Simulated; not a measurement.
The calculation used DFT PBE, scalar-relativistic, plane waves, PAW. All cells share a 420 eV cutoff and Γ-centred k meshes spaced at most about 0.3 Å⁻¹ (about 0.25 or finer for metals, 2π included). No spin polarisation.

Each guess is relaxed in cell and atoms at zero pressure, on a coarse mesh first where it starts far from rest and then on a converged one. The steps can't lower the symmetry of the start, but it can rise. Energies are static (0 K, no zero-point motion).

Two unrelaxed guesses for MgBCl5:

Guess 1.

```yaml
crystal:
  lattice:
    - [4.38943, 0.00000, 0.00000]
    - [0.00000, 4.38943, 0.00000]
    - [0.00000, 0.00000, 7.59968]
  atoms:
    - { symbol: Mg, position: [0.00000, 0.00000, 0.00000] }
    - { symbol: B, position: [0.50000, 0.50000, 0.50000] }
    - { symbol: Cl, position: [0.50000, 0.00000, 0.81448] }
    - { symbol: Cl, position: [0.50000, 0.00000, 0.18552] }
    - { symbol: Cl, position: [0.00000, 0.50000, 0.81448] }
    - { symbol: Cl, position: [0.00000, 0.50000, 0.18552] }
    - { symbol: Cl, position: [0.00000, 0.00000, 0.50000] }
```

Guess 2.

```yaml
crystal:
  lattice:
    - [4.67046, 0.00000, 0.00000]
    - [0.00000, 4.67046, 0.00000]
    - [0.00000, 0.00000, 7.49532]
  atoms:
    - { symbol: Mg, position: [0.00000, 0.00000, 0.00000] }
    - { symbol: B, position: [0.00000, 0.00000, 0.50000] }
    - { symbol: Cl, position: [0.00000, 0.50000, 0.30143] }
    - { symbol: Cl, position: [0.00000, 0.50000, 0.69857] }
    - { symbol: Cl, position: [0.50000, 0.00000, 0.30143] }
    - { symbol: Cl, position: [0.50000, 0.00000, 0.69857] }
    - { symbol: Cl, position: [0.50000, 0.50000, 0.00000] }
```

Task: Which guess leads to the lower structure, and by how much?

Result: Guess 1 ends lower, by 56 meV/atom. Guess 1: P4/mmm at 20.9 Å³/atom → P4/mmm at 21.2 Å³/atom; Guess 2: P4/mmm at 23.4 Å³/atom → P4/mmm at 19.8 Å³/atom. Counting Cl atoms around B and Mg (those within 1.25 times the shortest such distance or 1.15 times the sum of covalent radii; a plus sign parts nearer from farther groups; the shortest distance is added where it is long for a bond), the end of guess 1 has Mg 8, B 12 from 3.1 Å and the end of guess 2 has Mg 4+8 from 2.9 Å, B 8 from 2.5 Å. End of guess 1. Conventional cell: a = 4.601 Å, c = 7.004 Å. Mg has 8 Cl at 2.71 Å and 2 Cl at 3.50 Å; B is surrounded by 12 Cl at 3.10–3.25 Å (long contacts); Cl on a site of symmetry 2mm has 2 Mg at 2.71 Å, 1 Cl at 2.86 Å, 2 B at 3.10 Å and 6 Cl at 3.10–3.25 Å; 1 more site not described. End of guess 2. Conventional cell: a = 4.085 Å, c = 8.310 Å. Mg has 4 Cl at 2.89 Å and 8 Cl at 3.36 Å; around B lie 8 Cl at 2.53 Å; Cl on a site of symmetry 2mm has 2 B at 2.53 Å, 5 Cl at 2.89–2.97 Å, 2 Cl at 3.36 Å and 2 Mg at 3.36 Å; 1 more site not described.

Ends held by symmetry can be saddle points. Even the lowest of the cells shown lies +0.12 eV/atom against the elements. Weakly bound directions are ill-defined at this level, which has no dispersion term (P4/mmm at 21.2 Å³/atom), and this can change margins and order among such cells. Some structure types and database cells were kept out of the candidates from the start, so a known form may be missing.
